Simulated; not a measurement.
# Ga2PN (ordering on zincblende): the band gap by level of theory

All numbers come from a PAW code. Non-magnetic throughout. Whether this structure exists isn't addressed.

The cell is Ga2PN as one 8-atom ordering (Pmn2_1) on the zincblende lattice; cell and atoms were relaxed with r2SCAN. Space group Pmn2_1 (No. 31), orthorhombic; a = 3.516 Å, b = 7.128 Å, c = 4.888 Å in the conventional setting, 15.31 Å³ an atom. N has 4 Ga at 1.96–2.06 Å; Ga has 3 N at 1.98–2.06 Å and 1 P at 2.34 Å; P has 4 Ga at 2.28–2.34 Å; Ga has 1 N at 1.96 Å and 3 P at 2.28–2.34 Å.

```
CELL_PARAMETERS angstrom
3.51585 0.00000 0.00000
0.00000 7.12754 0.00000
0.00000 0.00000 4.88809
ATOMIC_POSITIONS crystal
N 0.00000 0.39817 0.99559
Ga 0.50000 0.40246 0.21345
N 0.50000 0.60183 0.49559
Ga 0.00000 0.59754 0.71345
P 0.00000 0.86281 0.99721
Ga 0.50000 0.83983 0.29374
P 0.50000 0.13719 0.49721
Ga 0.00000 0.16017 0.79374
```

Relaxed lattice by functional, symmetry kept:

| functional | k mesh | a (Å) | b (Å) | c (Å) | volume (Å³/atom) |
| --- | --- | --- | --- | --- | --- |
| PBE | 8×4×6 | 3.549 | 7.203 | 4.949 | 15.81 |
| r2SCAN | 6×4×6 | 3.516 | 7.128 | 4.888 | 15.31 |

On this one geometry the levels give:
```csv
level,k mesh,gap (eV),kind,edges,least direct gap (eV),rough cost
PBE,8×4×6,0.05,indirect,Y → Γ,0.15,60 core-seconds
PBE+SOC,8×4×6,0.05,indirect,Y → Γ,0.15,5 core-minutes
r2SCAN,8×4×6,0.38,indirect,Y → Γ,0.49,80 core-seconds
HSE06,4×2×4,0.91,indirect,Y → Γ,1.03,5 core-minutes
```
All runs use a smearing of 0.02 eV.
Wave cutoffs: 420 eV, 500 eV (r2SCAN). Gaps under 0.1 eV (PBE, PBE+SOC) can't be told from a closed one: the bands may be in normal order or already inverted, which a gap's size doesn't show.
Costs come from shared machines and give only the order; PBE's includes the band path. The runs had 4 threads of Arm Neoverse V2, with other jobs on the host.

The HSE06 gap is indirect, 0.91 eV (Y to Γ), below the direct gap of 1.03 eV at Γ. Spin-orbit coupling changes the PBE gap by 0.00 eV, to 0.05 eV.

Among these functionals the gap stays indirect.

Only the levels marked +SOC include spin-orbit coupling.

The meshes of the hybrids are coarse, so their gaps aren't converged to the digits shown.
